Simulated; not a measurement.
## Two states of Ca₂Mn₂Ir₂Pt

```
CELL_PARAMETERS angstrom
4.60091 0.04647 0.05902
0.04647 4.20795 -0.00007
0.09882 -0.00012 7.34108
ATOMIC_POSITIONS crystal
Mn 0.00319 0.01072 0.99543
Mn 0.49907 0.50866 0.99833
Ir 0.99438 0.48842 0.73282
Ir 0.48398 0.00112 0.26510
Ca 0.99242 0.49585 0.17534
Ca 0.50917 0.99315 0.83402
Pt 0.56805 0.43271 0.50333
```

The numbers come from plane-wave PAW DFT: r2SCAN, 500 eV, 4×4×3 (shifted by 0, 0, 0.5 steps) k points, fermi-dirac occupations (width 0.1 eV). Nothing was relaxed.

State A: Mn1 down, Mn2 down, Ir3 down, Ir4 down (collinear spin). State B: Mn1 down, Mn2 up (collinear spin).

Question: Which state is lower, and how do they differ?

Answer: State B is lower by 3.5 meV an atom at zero smearing. So small a gap isn't resolved on this mesh where a state is a metal.

```
state  free energy (meV/atom)  largest moment in a small sphere (μB)  net moment (μB/cell)  gap on mesh (eV)  pressure (GPa)  largest force (eV/Å)
    A                     3.3                                   3.79                  9.52             metal            -1.7                  4.77
    B                     0.0                                   3.82                  0.43             metal            -2.2                  5.02
```

Origin: a cell with a point defect, so it need not be a known compound. Caveats: the k mesh is coarse if the cell is a metal; atoms or cell far from equilibrium.

Cost: of two timed runs behind this (inputs of 7 atoms), the shorter took 5.2 min of wall time and the longer 5.5 min, on one thread (processor not recorded). The program was a development build.
